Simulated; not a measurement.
Computed with DFT PBE, scalar-relativistic, plane waves, PAW. All cells share a 420 eV cutoff and Γ-centred k meshes spaced at most about 0.3 Å⁻¹ (about 0.25 or finer for metals, 2π included). Collinear spin in cells that started with moments and kept them past the coarse steps, no spin elsewhere.

Temperature and zero-point effects are left out.

Compare these two cells of TiBr2, each relaxed at this level.

A. (site moments Ti 0.4 μB)

```yaml
crystal:
  lattice:
    - [3.25941, 0.00000, 0.00000]
    - [0.00000, 3.25941, 0.00000]
    - [0.00000, 0.00000, 7.90591]
  atoms:
    - { symbol: Ti, position: [0.00000, 0.00000, 0.00000] }
    - { symbol: Br, position: [0.50000, 0.50000, 0.20186] }
    - { symbol: Br, position: [0.50000, 0.50000, 0.79814] }
```

B. (no spin)

```yaml
crystal:
  lattice:
    - [3.46879, 0.00000, 0.00000]
    - [-1.73440, 3.00406, 0.00000]
    - [0.00000, 0.00000, 7.91789]
  atoms:
    - { symbol: Ti, position: [0.66667, 0.33333, 0.00000] }
    - { symbol: Br, position: [0.00000, 0.00000, 0.78649] }
    - { symbol: Br, position: [0.00000, 0.00000, 0.21351] }
```

Problem. Which would you expect to be lower, and how large is the difference?

Solution. B is lower, by 270 meV/atom. A has space group P4/mmm (No. 123), 28.0 Å³/atom and no gap on its mesh; B has space group P-6m2 (No. 187), 27.5 Å³/atom and a gap of 0.73 eV. Counting Br atoms around Ti (those within 1.25 times the shortest such distance or 1.15 times the sum of covalent radii, 1.27 where that leaves under three), A has Ti 8 and B has Ti 6. Their magnetic states differ too. In A, Ti is surrounded by 8 Br at 2.80 Å and 4 Ti at 3.26 Å; Br is surrounded by 4 Ti at 2.80 Å and 5 Br at 3.19–3.26 Å. In B, Ti is surrounded by 6 Br at 2.62 Å; Br is surrounded by 3 Ti at 2.62 Å. Both come from invented guesses. The part of the Crystallography Open Database at hand lists TiBr2 in space group No. 164, which no cell shown has.

Weakly bound directions are ill-defined at this level, which has no dispersion term (P4/mmm, P-6m2), and this can change margins and order among such cells. Kohn–Sham gaps at this level usually fall short of measured ones. In such compounds of Ti a zero gap at this level may well be an artefact, since no Hubbard U is applied. Another magnetic order may lie lower. Cells relaxed within their symmetry can be saddle points.

Cost: of two of the runs behind this (PBE cell relaxation; inputs of 3 atoms), the shorter took 32 s of wall time and the longer 74 s, on one thread of Arm Neoverse V2. Launch command: `dft run input.yaml --threads 1 --pin off --max-ram 2560MiB --backend cpu --events-out ev --progress --plain --runs-dir out`. The hosts were shared, so the times are rough. The program was a development build.
